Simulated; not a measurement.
**YCu: what a change of hamiltonian.xc, scf.occupations.method, scf.occupations.width does**

Computed with a plane-wave PAW code (scalar-relativistic, PAW set soft_2): PBE, no spin polarisation, 420 eV cutoff, k-mesh 4×4×4. These are the settings of the reference run.

Cell:

```
cell
1.0
    -6.9682    0.0000    0.0000
     0.0000    6.9682    0.0000
     0.0000    0.0000   -6.9682
Y Cu
8 8
Direct
  0.5000 0.0000 0.0000
  0.5000 0.0000 0.5000
  0.5000 0.5000 0.0000
  0.5000 0.5000 0.5000
  0.0000 0.0000 0.0000
  0.0000 0.0000 0.5000
  0.0000 0.5000 0.0000
  0.0000 0.5000 0.5000
  0.2500 0.2500 0.2500
  0.2500 0.2500 0.7500
  0.2500 0.7500 0.2500
  0.2500 0.7500 0.7500
  0.7500 0.2500 0.2500
  0.7500 0.2500 0.7500
  0.7500 0.7500 0.2500
  0.7500 0.7500 0.7500
```

The reference run of this cell is solved again as a single point with these keys changed:

| key | reference run | changed run |
| --- | --- | --- |
| hamiltonian.xc | pbe | revpbe |
| scf.occupations.method | gaussian | cold |
| scf.occupations.width | 0.05 | 0.3 |

Question: How far do the results move?

Answer: 

```
            quantity  reference run  changed run
      pressure (GPa)           -0.2          1.5
largest force (eV/Å)           0.00         0.00
gap on the mesh (eV)           0.00         0.00
```

The Hamiltonian isn't the same, so energies aren't compared. It took 7 iterations from the trained starting density.

Caveats: a single point, atoms not relaxed again.

Time and hardware: two timed runs behind this (inputs of 16 atoms) took 1.2 s of wall time each, on 8 threads of AMD EPYC 9R45 (Zen 5). Of these: PBE single point, 1.2 s. Launch command: `dft run input.yaml --threads 8 --pin off --max-ram 14336MiB --backend cpu --events-out ev --progress --plain --runs-dir out`. The hosts were shared with other jobs. The program was a development build.
